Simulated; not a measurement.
All numbers below come from DFT PBE, scalar-relativistic, plane waves, PAW. All cells share a 420 eV cutoff and Γ-centred k meshes spaced at most about 0.3 Å⁻¹ (about 0.25 or finer for metals, 2π included). No spin polarisation in the final relaxations.

Temperature and zero-point effects are left out.

Two relaxed structures of In2C:

1.

```cif
data_structure
_symmetry_space_group_name_H-M 'Fm-3m'
_symmetry_Int_Tables_number 225
_cell_length_a 6.1847
_cell_length_b 6.1847
_cell_length_c 6.1847
_cell_angle_alpha 90.000
_cell_angle_beta 90.000
_cell_angle_gamma 90.000
_cell_volume 236.56
loop_
_atom_site_label
_atom_site_type_symbol
_atom_site_symmetry_multiplicity
_atom_site_Wyckoff_symbol
_atom_site_fract_x
_atom_site_fract_y
_atom_site_fract_z
_atom_site_occupancy
In1 In 8 c 0.25000 0.75000 0.75000 1
C1 C 4 a 0.00000 0.00000 0.00000 1
```

2.

```cif
data_structure
_symmetry_space_group_name_H-M 'P4/mmm'
_symmetry_Int_Tables_number 123
_cell_length_a 4.1304
_cell_length_b 4.1304
_cell_length_c 3.3770
_cell_angle_alpha 90.000
_cell_angle_beta 90.000
_cell_angle_gamma 90.000
_cell_volume 57.61
loop_
_atom_site_label
_atom_site_type_symbol
_atom_site_symmetry_multiplicity
_atom_site_Wyckoff_symbol
_atom_site_fract_x
_atom_site_fract_y
_atom_site_fract_z
_atom_site_occupancy
In1 In 2 e 0.50000 0.00000 0.50000 1
C1 C 1 a 0.00000 0.00000 0.00000 1
```

**Question.** Which is lower in energy, and by how much?

**Answer.** Cell 1 is lower, by 81 meV/atom. Cell 1 has the anti-fluorite type, space group Fm-3m (No. 225), 19.7 Å³/atom and no gap on its mesh; cell 2 has space group P4/mmm (No. 123), 19.2 Å³/atom and no gap. Counting C atoms around In (those within 1.25 times the shortest such distance or 1.15 times the sum of covalent radii; the shortest distance is added where it is long for a bond), cell 1 and cell 2 both have In 4 from 2.7 Å. Even the lower one lies +1.27 eV/atom against the reference forms of the elements (uncorrected), so neither is stable at this level. Both come from invented guesses. A third cell relaxed alike, in P-3m1, lies 0.38 eV/atom below the lower of the two.

Cells relaxed within their symmetry can be saddle points.

Cost: 3 of the runs behind this (PBE cell relaxation; inputs of 3 atoms) took 13 to 41 s of wall time each, on one thread of AMD EPYC 9R14 (Zen 4). Launch command: `dft run input.yaml --threads 1 --pin off --max-ram 2560MiB --backend cpu --events-out ev --progress --plain --runs-dir out`. The hosts were shared, and the program was a development build.
